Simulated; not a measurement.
**Rb₂NaInAs₂, a known structure type with other elements, at an estimated volume**

```yaml
crystal:
  lattice:
    - [0.01917, -0.01960, 6.89257]
    - [6.76177, -0.00806, 0.01914]
    - [3.36220, 7.66666, -3.45881]
  atoms:
    - { symbol: Na, position: [0.19079, 0.06591, 0.94740] }
    - { symbol: Na, position: [0.73600, 0.02870, 0.98725] }
    - { symbol: As, position: [0.58723, 0.57922, 0.24176] }
    - { symbol: As, position: [0.37224, 0.39777, 0.77696] }
    - { symbol: As, position: [0.88914, 0.81964, 0.77223] }
    - { symbol: As, position: [0.05827, 0.17094, 0.17395] }
    - { symbol: In, position: [0.76037, 0.47128, 0.02405] }
    - { symbol: In, position: [0.22775, 0.51646, 0.04705] }
    - { symbol: Rb, position: [0.82620, 0.39519, 0.63494] }
    - { symbol: Rb, position: [0.17885, 0.51763, 0.41108] }
    - { symbol: Rb, position: [0.62643, 0.08720, 0.34840] }
    - { symbol: Rb, position: [0.32513, 0.93308, 0.64722] }
```

Single point with r2SCAN, no spin polarisation. Cutoff 500 eV, PAW datasets, 3×3×3 Γ-centred k mesh, fermi-dirac filling (width 0.1 eV).

(1) What do density and ELF say about some of the short contacts?

(2) What is the band gap?

(3) Is it stable against the elements?

(4) Where is the largest force?

Origin: a known structure type with other elements, at an estimated volume, so it need not be a known compound. Caveats: an odd or shifted mesh can miss the band edges, so this level's true gap may be smaller; atoms or cell far from equilibrium.

Results:

(1) As–In at 2.44 Å: least valence density 0.53 e/Å³ and ELF 0.48 there. Na–As at 2.66 Å: least valence density 0.15 e/Å³ and ELF 0.05 there, a closed-shell (ionic or weak) contact. As–Rb at 2.83 Å: least valence density 0.23 e/Å³ and ELF 0.17 there, a closed-shell (ionic or weak) contact. These are pseudo-fields; inside the PAW spheres they differ from the all-electron ones.

(2) The gap on the k mesh is 0.96 eV; the mesh may miss the band edges, so the true gap of this level can be smaller.

(3) -0.42 eV an atom against the elements' usual phases (free molecules for gases, crystals otherwise, with no correction for O₂ or N₂), so it is bound against them; other compounds may still compete. Relaxing would lower it.

(4) The largest is on In7: 3.04 eV/Å, components (1.36, -1.83, -2.00). It makes 167° with the line to a nearest neighbour, As6 at 2.44 Å, pointing away from it.

The run behind this (12 atoms in its input) took 2.5 min on one thread (processor not recorded). The program was a development build.
